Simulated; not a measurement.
**Transmission past a defect: Nb wire along [100], 2 atoms a period, divacancy of Nb and Nb**

Aim: how much does this defect scatter, and at which energies?

Method: DFT PBE, plane waves, PAW; relaxation of a wire's period, in the first sound run; inputs show where later runs differ.

## 1. Starting point

The cell holds 2 atoms: 2 Nb. Its edges and angles: a = 8.455 Å, b = 8.455 Å, c = 3.310 Å, α = 90.0°, β = 90.0°, γ = 90.0°. Vacuum lies along a and b. The structure's axis is c.

## 2. The relaxed wire

Band widths follow the bond lengths, so the wire is relaxed first. The atoms and the third cell vector are free; the box across stays fixed as vacuum. A Fermi-Dirac smearing is set since the result may be a metal. The pressure printed is a third of the stress's trace over the whole box, vacuum included; only the stress along the axis is relaxed.

File input.yaml:

```yaml
crystal:
  lattice:
    - [8.455, 0.0, 0.0]
    - [0.0, 8.455, 0.0]
    - [0.0, 0.0, 3.31]
  atoms:
    - { symbol: Nb, position: [0.402128918, 0.402128918, 0.0] }
    - { symbol: Nb, position: [0.597871082, 0.597871082, 0.5] }
kpoints:
  mp_grid: { grid: [1, 1, 25] }
scf:
  occupations: { method: fermi_dirac, width: 0.05 }
hamiltonian:
  xc: pbe
relax:
  cell: { fix: [a, b, alpha, beta, gamma] }
  max_steps: 60
```

On the command line:

```
$ dft run input.yaml --threads 8 --pin off --max-ram 16384MiB --backend cpu --events-out ev --progress --plain --runs-dir out
```

Numbers of over 12 decimals in the logs are rounded to 6 here.

What it wrote:

```text
Engine: dft, aarch64-unknown-linux-gnu
Pseudopotentials: kind: paw
Pseudopotential: Nb, paw, valence charge 13, recommended cutoff 420 eV (normal), Nb.paw
Functional definition: PBE
  parameter kappa = 0.804
  parameter beta = 0.066725
  exchange = pbe_x(kappa = kappa, mu = beta*pi^2/3)
  correlation = pbe_c(beta = beta)
Crystal: 2 atoms, lattice volume = 236.622 Å³
Basis set: ecut = 420 eV, 4615 PW (Γ), exchange–correlation on 120×120×48 points (8 copies of the dense FFT grid, shifted against one another)
Bands: 17, of which v1, the nominal top of the filled ones, is band 13 counted from 1 (12 counted from 0)
Symmetry: 8 space group operations
Space group: Cmcm (ITA 63), of the structure as read, at distance tolerance 6.2e-5 Å
k-points: 13 of 25
Non-local potential: Nb, projectors of the file, l = 0: 3, l = 1: 2, l = 2: 2, l = 3: 1
PAW form: soft (Blöchl's): semilocal exchange-correlation on the pseudo side does not see the compensation charge
PAW one-centre angular grid: Nb, 590 points (default); XC on 64 Gauss nodes
Initial density: superposition of atomic densities (neutral atoms: chi_scale 0, normalization atom), corrected by the library's trained network
Initial wavefunctions: pseudopotential atomic-orbital guess
Functional: x = pbe(κ = 0.804, μ = 0.219515), c = pbe(β = 0.066725)
SCF iter   1: F=—  HF=-9096.806851 eV  |F-HF|=—  |Δ(HF+E_count)|=         —  Δρ=6.93e-3  dr2=7.15e-2  ethr=1.77e-3  ⟨swp⟩=5.2  Hψ=1016  notcnv=0
preconditioner: auto → LDOS  [metal: Δε(μ)=0.097 eV  Ē_g=1.723 eV  σ=0.050 eV  W_gap=0.44  n_scr=20 (ndim 8)  ℏωp=7.6 eV  f_vac=0.554  D(μ)=3.12/eV (n_scr^D=12)  β→1.0]
SCF iter   2: F=—  HF=-9096.807300 eV  |F-HF|=—  |Δ(HF+E_count)|=   4.49e-4  Δρ=2.34e-3  dr2=9.62e-3  ethr=2.75e-4  ⟨swp⟩=3.1  Hψ=547  notcnv=0
SCF iter   3: F=—  HF=-9096.806794 eV  |F-HF|=—  |Δ(HF+E_count)|=   5.06e-4  Δρ=5.82e-4  dr2=1.21e-3  ethr=3.70e-5  ⟨swp⟩=2.2  Hψ=409  notcnv=0
SCF iter   4: F=—  HF=-9096.806902 eV  |F-HF|=—  |Δ(HF+E_count)|=   1.08e-4  Δρ=2.24e-4  dr2=1.50e-4  ethr=4.67e-6  ⟨swp⟩=2.5  Hψ=346  notcnv=0
SCF iter   5: F=—  HF=-9096.806906 eV  |F-HF|=—  |Δ(HF+E_count)|=   4.21e-6  Δρ=7.70e-5  dr2=3.61e-5  ethr=5.75e-7  ⟨swp⟩=2.1  Hψ=348  notcnv=0
SCF iter   6: F=—  HF=-9096.806882 eV  |F-HF|=—  |Δ(HF+E_count)|=   2.41e-5  Δρ=2.32e-5  dr2=1.60e-6  ethr=1.39e-7  ⟨swp⟩=2.1  Hψ=286  notcnv=0
SCF iter   7: F=-9096.806882 eV  HF=-9096.806882 eV  |F-HF|=7.25e-8  |Δ(HF+E_count)|=   2.03e-7  Δρ=5.19e-6  dr2=8.92e-8  ethr=3.85e-10  ⟨swp⟩=3.5  Hψ=917  notcnv=0
SCF 1 converged in 7 iterations: F = -9096.806882 eV  dr2 = 8.92e-8
  greatest PAW one-centre occupation: 0.998 electrons in one spin orbital (limit 2), on the Nb atom at site 1 (counted from 0), in its partial waves of l = 0
relax step   1: F+E_penalty+E_count = -9096.80688227 eV  Δ(F+E_penalty+E_count) = +0.000e0 eV  max|allowed force component| = 3.096e0 eV/Å  Δτ_max = 0.0000 Å  P = -5.076 GPa  Ω = 236.622 Å³  fix = [a, b, alpha, beta, gamma]  reactions: a -3.753, b -3.753 GPa; gamma +3.486 GPa/rad  (7 SCF iters, dr2 threshold 1.00e-7 eV, accepted)
Crystal: 2 atoms, lattice volume = 232.833 Å³
Basis set: ecut = 420 eV, 4551 PW (Γ), exchange–correlation on 120×120×48 points (8 copies of the dense FFT grid, shifted against one another)
Initial density: handed on by an earlier stage of this run
Initial wavefunctions: those handed on with the density
iter 1 solved again at ethr=2.37e-3 eV; its pass at ethr=3.10e-3 eV (dr2=6.16e-1 eV) is discarded
SCF iter   1: F=—  HF=-9098.437488 eV  |F-HF|=—  |Δ(HF+E_count)|=         —  Δρ=1.36e-2  dr2=6.25e-1  ethr=2.37e-3  ⟨swp⟩=1.0  Hψ=1490  notcnv=0
preconditioner: auto → LDOS  [metal: Δε(μ)=0.058 eV  Ē_g=2.374 eV  σ=0.050 eV  W_gap=0.28  n_scr=20 (ndim 8)  ℏωp=7.7 eV  f_vac=0.579  D(μ)=2.92/eV (n_scr^D=12)  β→1.0]
SCF iter   2: F=—  HF=-9098.314512 eV  |F-HF|=—  |Δ(HF+E_count)|=   1.23e-1  Δρ=5.90e-3  dr2=7.85e-2  ethr=2.37e-3  ⟨swp⟩=3.2  Hψ=469  notcnv=0
SCF iter   3: F=—  HF=-9098.312673 eV  |F-HF|=—  |Δ(HF+E_count)|=   1.84e-3  Δρ=1.48e-3  dr2=1.68e-2  ethr=3.02e-4  ⟨swp⟩=3.3  Hψ=502  notcnv=0
SCF iter   4: F=—  HF=-9098.310762 eV  |F-HF|=—  |Δ(HF+E_count)|=   1.91e-3  Δρ=7.18e-4  dr2=1.79e-3  ethr=6.48e-5  ⟨swp⟩=2.2  Hψ=356  notcnv=0
SCF iter   5: F=—  HF=-9098.310351 eV  |F-HF|=—  |Δ(HF+E_count)|=   4.11e-4  Δρ=1.55e-4  dr2=1.08e-4  ethr=6.88e-6  ⟨swp⟩=2.0  Hψ=387  notcnv=0
SCF iter   6: F=—  HF=-9098.310386 eV  |F-HF|=—  |Δ(HF+E_count)|=   3.51e-5  Δρ=3.90e-5  dr2=5.50e-6  ethr=4.16e-7  ⟨swp⟩=2.0  Hψ=289  notcnv=0
SCF iter   7: F=—  HF=-9098.310393 eV  |F-HF|=—  |Δ(HF+E_count)|=   7.41e-6  Δρ=1.12e-5  dr2=3.28e-7  ethr=2.12e-8  ⟨swp⟩=2.0  Hψ=293  notcnv=0
SCF iter   8: F=-9098.310393 eV  HF=-9098.310393 eV  |F-HF|=1.75e-8  |Δ(HF+E_count)|=   2.27e-7  Δρ=3.12e-6  dr2=2.01e-8  ethr=7.69e-10  ⟨swp⟩=4.8  Hψ=789  notcnv=0
SCF 2 converged in 8 iterations: F = -9098.310393 eV  dr2 = 2.01e-8
relax step   2: F+E_penalty+E_count = -9098.31039328 eV  Δ(F+E_penalty+E_count) = -1.504e0 eV  max|allowed force component| = 1.186e0 eV/Å  Δτ_max = 0.1950 Å  P = -2.890 GPa  Ω = 232.833 Å³  energy of the carried Pulay correction = +8.950e-5 eV  fix = [a, b, alpha, beta, gamma]  reactions: a -1.369, b -1.369 GPa; gamma +1.142 GPa/rad  (8 SCF iters, dr2 threshold 2.00e-7 eV, accepted)
Crystal: 2 atoms, lattice volume = 221.154 Å³
Basis set: ecut = 420 eV, 4279 PW (Γ), exchange–correlation on 120×120×48 points (8 copies of the dense FFT grid, shifted against one another)
iter 1 solved again at ethr=6.69e-4 eV; its pass at ethr=3.10e-3 eV (dr2=1.74e-1 eV) is discarded
SCF iter   1: F=—  HF=-9098.698864 eV  |F-HF|=—  |Δ(HF+E_count)|=         —  Δρ=7.02e-3  dr2=1.77e-1  ethr=6.69e-4  ⟨swp⟩=1.2  Hψ=1557  notcnv=0
preconditioner: auto → LDOS  [metal: Δε(μ)=0.048 eV  Ē_g=2.765 eV  σ=0.050 eV  W_gap=0.24  n_scr=20 (ndim 8)  ℏωp=7.9 eV  f_vac=0.599  D(μ)=2.77/eV (n_scr^D=12)  β→1.0]
SCF iter   2: F=—  HF=-9098.657677 eV  |F-HF|=—  |Δ(HF+E_count)|=   4.12e-2  Δρ=3.22e-3  dr2=2.40e-2  ethr=6.69e-4  ⟨swp⟩=3.2  Hψ=445  notcnv=0
SCF iter   3: F=—  HF=-9098.657059 eV  |F-HF|=—  |Δ(HF+E_count)|=   6.18e-4  Δρ=7.23e-4  dr2=3.29e-3  ethr=9.24e-5  ⟨swp⟩=2.7  Hψ=457  notcnv=0
SCF iter   4: F=—  HF=-9098.656647 eV  |F-HF|=—  |Δ(HF+E_count)|=   4.11e-4  Δρ=2.84e-4  dr2=2.41e-4  ethr=1.27e-5  ⟨swp⟩=2.0  Hψ=310  notcnv=0
SCF iter   5: F=—  HF=-9098.656614 eV  |F-HF|=—  |Δ(HF+E_count)|=   3.35e-5  Δρ=5.86e-5  dr2=7.52e-6  ethr=9.28e-7  ⟨swp⟩=2.0  Hψ=371  notcnv=0
SCF iter   6: F=—  HF=-9098.656604 eV  |F-HF|=—  |Δ(HF+E_count)|=   9.80e-6  Δρ=1.89e-5  dr2=1.07e-6  ethr=2.89e-8  ⟨swp⟩=2.7  Hψ=395  notcnv=0
SCF iter   7: F=-9098.656604 eV  HF=-9098.656604 eV  |F-HF|=5.46e-8  |Δ(HF+E_count)|=   2.90e-7  Δρ=3.98e-6  dr2=3.17e-8  ethr=7.69e-10  ⟨swp⟩=5.0  Hψ=829  notcnv=0
SCF 3 converged in 7 iterations: F = -9098.656604 eV  dr2 = 3.17e-8
relax step   3: F+E_penalty+E_count = -9098.65660443 eV  Δ(F+E_penalty+E_count) = -3.462e-1 eV  max|allowed force component| = 8.324e-1 eV/Å  Δτ_max = 0.0874 Å  P = -0.558 GPa  Ω = 221.154 Å³  energy of the carried Pulay correction = +3.747e-4 eV  fix = [a, b, alpha, beta, gamma]  reactions: a +0.530, b +0.530 GPa; gamma -0.745 GPa/rad  (7 SCF iters, dr2 threshold 2.00e-7 eV, accepted)
[...]
relax step   4: F+E_penalty+E_count = -9098.94091563 eV  Δ(F+E_penalty+E_count) = -2.843e-1 eV  max|allowed force component| = 5.507e-2 eV/Å  Δτ_max = 0.0697 Å  P = -0.629 GPa  Ω = 209.440 Å³  energy of the carried Pulay correction = +6.758e-4 eV  fix = [a, b, alpha, beta, gamma]  reactions: a -0.162, b -0.162 GPa; gamma -0.031 GPa/rad  (7 SCF iters, dr2 threshold 2.00e-7 eV, accepted)
[...]
relax step   5: F+E_penalty+E_count = -9098.96944885 eV  Δ(F+E_penalty+E_count) = -2.853e-2 eV  max|allowed force component| = 1.377e-1 eV/Å  Δτ_max = 0.0224 Å  P = +0.263 GPa  Ω = 199.069 Å³  energy of the carried Pulay correction = +9.560e-4 eV  fix = [a, b, alpha, beta, gamma]  reactions: a -0.048, b -0.048 GPa; gamma -0.119 GPa/rad  (6 SCF iters, dr2 threshold 2.00e-7 eV, accepted)
[...]
relax step   6: F+E_penalty+E_count = -9098.97655197 eV  Δ(F+E_penalty+E_count) = -7.103e-3 eV  max|allowed force component| = 8.351e-2 eV/Å  Δτ_max = 0.0029 Å  P = -0.179 GPa  Ω = 201.434 Å³  energy of the carried Pulay correction = +8.910e-4 eV  fix = [a, b, alpha, beta, gamma]  reactions: a -0.302, b -0.302 GPa; gamma +0.125 GPa/rad  (5 SCF iters, dr2 threshold 2.00e-7 eV, accepted)
[...]
relax step   7: F+E_penalty+E_count = -9098.97743967 eV  Δ(F+E_penalty+E_count) = -8.877e-4 eV  max|allowed force component| = 1.072e-2 eV/Å  Δτ_max = 0.0070 Å  P = -0.136 GPa  Ω = 202.346 Å³  energy of the carried Pulay correction = +8.661e-4 eV  fix = [a, b, alpha, beta, gamma]  reactions: a -0.202, b -0.202 GPa; gamma +0.019 GPa/rad  (6 SCF iters, dr2 threshold 2.00e-7 eV, accepted)
[...]
relax step   8: F+E_penalty+E_count = -9098.97745202 eV  Δ(F+E_penalty+E_count) = -1.235e-5 eV  max|allowed force component| = 5.896e-4 eV/Å  Δτ_max = 0.0009 Å  P = -0.136 GPa  Ω = 202.192 Å³  energy of the carried Pulay correction = +8.703e-4 eV  fix = [a, b, alpha, beta, gamma]  reactions: a -0.212, b -0.212 GPa; gamma +0.030 GPa/rad  (5 SCF iters, dr2 threshold 7.18e-9 eV, accepted)
Basis set: ecut = 420 eV, 3925 PW (Γ), exchange–correlation on 120×120×40 points (8 copies of the dense FFT grid, shifted against one another)
Initial wavefunctions: pseudopotential atomic-orbital guess (no wavefunctions were taken with the density)
iter 1 solved again at ethr=2.36e-7 eV; its pass at ethr=3.10e-3 eV (dr2=6.13e-5 eV) is discarded
SCF iter   1: F=—  HF=-9098.976807 eV  |F-HF|=—  |Δ(HF+E_count)|=         —  Δρ=9.86e-5  dr2=2.42e-6  ethr=2.36e-7  ⟨swp⟩=3.8  Hψ=1800  notcnv=0
preconditioner: auto → LDOS  [metal: Δε(μ)=0.052 eV  Ē_g=2.777 eV  σ=0.050 eV  W_gap=0.25  n_scr=20 (ndim 8)  ℏωp=8.3 eV  f_vac=0.589  D(μ)=2.38/eV (n_scr^D=8)  β→1.0]
SCF iter   2: F=—  HF=-9098.976731 eV  |F-HF|=—  |Δ(HF+E_count)|=   7.67e-5  Δρ=1.23e-5  dr2=1.58e-7  ethr=9.32e-9  ⟨swp⟩=2.0  Hψ=390  notcnv=0
SCF iter   3: F=—  HF=-9098.976730 eV  |F-HF|=—  |Δ(HF+E_count)|=   4.06e-8  Δρ=3.85e-6  dr2=3.96e-8  ethr=6.08e-10  ⟨swp⟩=2.0  Hψ=391  notcnv=0
SCF iter   4: F=—  HF=-9098.976730 eV  |F-HF|=—  |Δ(HF+E_count)|=   1.05e-8  Δρ=8.74e-7  dr2=2.99e-9  ethr=1.52e-10  ⟨swp⟩=2.1  Hψ=354  notcnv=0
SCF iter   5: F=—  HF=-9098.976730 eV  |F-HF|=—  |Δ(HF+E_count)|=  5.35e-10  Δρ=1.94e-7  dr2=6.55e-11  ethr=1.15e-11  ⟨swp⟩=3.0  Hψ=407  notcnv=0
SCF iter   6: F=-9098.976730 eV  HF=-9098.976730 eV  |F-HF|=5.46e-12  |Δ(HF+E_count)|=  2.36e-11  Δρ=8.10e-8  dr2=1.26e-11  ethr=1.00e-12  ⟨swp⟩=6.2  Hψ=1004  notcnv=0
SCF 9 converged in 6 iterations: F = -9098.976730 eV  dr2 = 1.26e-11
relax step   9: F+E_penalty+E_count = -9098.97673048 eV  Δ(F+E_penalty+E_count) = +7.215e-4 eV  max|allowed force component| = 8.897e-4 eV/Å  Δτ_max = 0.0000 Å  P = -0.136 GPa  Ω = 202.192 Å³  fix = [a, b, alpha, beta, gamma]  reactions: a -0.211, b -0.211 GPa; gamma +0.029 GPa/rad  stress off target by 1.42e-2 GPa on what of the cell is left free  SCF on the basis re-selected at this cell (its energy is not comparable with the rows above)  (6 SCF iters)
basis re-selected at this cell: Δ(F+E_penalty+E_count) = +7.215e-4 eV, ΔP = -0.000 GPa vs the last step (what re-selecting the basis moved, of the pressure what is left beyond the Pulay correction that the steps carried, after the strain that the cell walked since its last selection, with what the two solves' SCF thresholds leave and, on support functions, any second-order correction that the steps lacked; it is no measure of the basis error at this ecutwfc). The dense FFT grid was sized anew with the basis: this SCF ran on 60×60×20 points, the steps before it on 60×60×24, so part of this shift can come from that change (see relax.cell in the input reference). [rest of the remark cut]
SCF converged after 6 iterations
Free energy (F): -9098.976730 eV
Harris-Foulkes:  -9098.976730 eV  (|F-HF|=5.46e-12)
Internal energy: -9098.958637 eV  (E = F + TS)
E sigma→0 (E₀):  -9098.967684 eV
Entropy (-TS):   -0.018093 eV (-9.047 meV/atom)
Fermi energy:    0.493562 eV
--- Per-component energies (eV) ---
  E_band       = -590.569148
  E_kinetic    = 789.747969
  E_local      = -5911.867848  (includes V_loc(G=0)·N_el)
  E_nonlocal   = 247.921847
  E_hartree    = 2460.800942
  E_xc         = -346.435299
  E_vxc        = -419.553894  (∫ρ·V_xc dr)
  E_paw        = -6149.234760  (= ΣΔE_a)
  E_vpaw       = -218.419262  (= ΣTr[D̂ρ^β])
  E_aug_tail   = 0.000015  (compensation charges beyond the density's cutoff)
  E_ewald      = -189.891502
  E_smearing   = -0.018093  (= −TS)
  E_closure    = 0.000000  (closes the sum)
  Σ components = -9098.976730   (vs F -9098.976730, Δ=0.00e0)
--- Forces (eV/Å), atoms counted from 1 ---
  atom   1  Nb    -0.00088970    -0.00088970     0.00000000
  atom   2  Nb     0.00088970     0.00088970     0.00000000
  max |Σ_I F_I| component: 1.08e-19 eV/Å
--- Stress (GPa, compression-positive) ---
       -0.211489      -0.029277       0.000000
       -0.029277      -0.211489       0.000000
        0.000000       0.000000       0.014154
  P = ⅓ Tr σ = -0.1363 GPa (-1.363 kbar)
--- Relaxed structure (8 steps of the walk, 8 accepted, 1 SCFs on fresh bases) ---
  F+E_penalty+E_count = -9098.97673048 eV   max|allowed force component| = 8.897e-4 eV/Å   (the final SCF, on the basis selected at the relaxed cell)
  cell:  # Å, volume = 202.1921 Å³
    - [8.455, 0, 0.0]
    - [0, 8.455, 0.0]
    - [0.0, 0.0, 2.828375]
  atoms:
    - { symbol: Nb, position: [0.418312, 0.418312, 0.0] }
    - { symbol: Nb, position: [0.581688, 0.581688, 0.5] }
```

It took 3.4 s on 8 threads of Arm Neoverse V2, shared host; peak memory 0.56 GiB.

Relaxation path:

```csv
step,energy less that of the first step (eV),largest force component (eV/Å),pressure (GPa),volume (Å³)
1,0.0000,3.0964,-5.08,236.62
2,-1.5035,1.1864,-2.89,232.83
3,-1.8497,0.8324,-0.56,221.15
4,-2.1340,0.0551,-0.63,209.44
5,-2.1626,0.1377,0.26,199.07
6,-2.1697,0.0835,-0.18,201.43
7,-2.1706,0.0107,-0.14,202.35
8,-2.1706,0.0006,-0.14,202.19
9*,-2.1698,0.0009,-0.14,202.19
```

Relaxation steps marked * repeat the geometry before them on a plane-wave basis chosen anew for their cell, so energy and pressure can jump there.

Forces are held to the 8 operations that the run works with; a distortion that breaks them can't arise in this run.

```csv
cell as run,before,after,change
c (Å),3.310,2.828,-14.6 %
```

The atoms that moved most (Å, along periodic axes as changes of fractional coordinates times the final cell, across vacuum about the mean position):

```csv
atom,dx,dy,dz,length
Nb1,0.137,0.137,0.000,0.193
Nb2,-0.137,-0.137,0.000,0.193
```

Final coordinates:

```xyz
2
Lattice="8.4550 0.0000 0.0000 0.0000 8.4550 0.0000 0.0000 0.0000 2.8284" Properties=species:S:1:pos:R:3
Nb    3.5368    3.5368    0.0000
Nb    4.9182    4.9182    1.4142
```

This step gave:

```
energy at zero smearing    : -9098.9677 eV
cell length along the wire : 2.828 Å
```

The cell's length comes to 2.828 Å with spin left out. That is -15 % against the start, more than a small adjustment.

[end of part 1 of 4]

[Logs are printed without paths, hosts, clocks, repeated set-up lines and the standing remarks that a program may print on its own settings, such as how far it seeks lower states.]

[Hosts, paths, dates, database ids (printed as entryN), source tags and the programs' standing remarks are cut or masked in the printed files.]
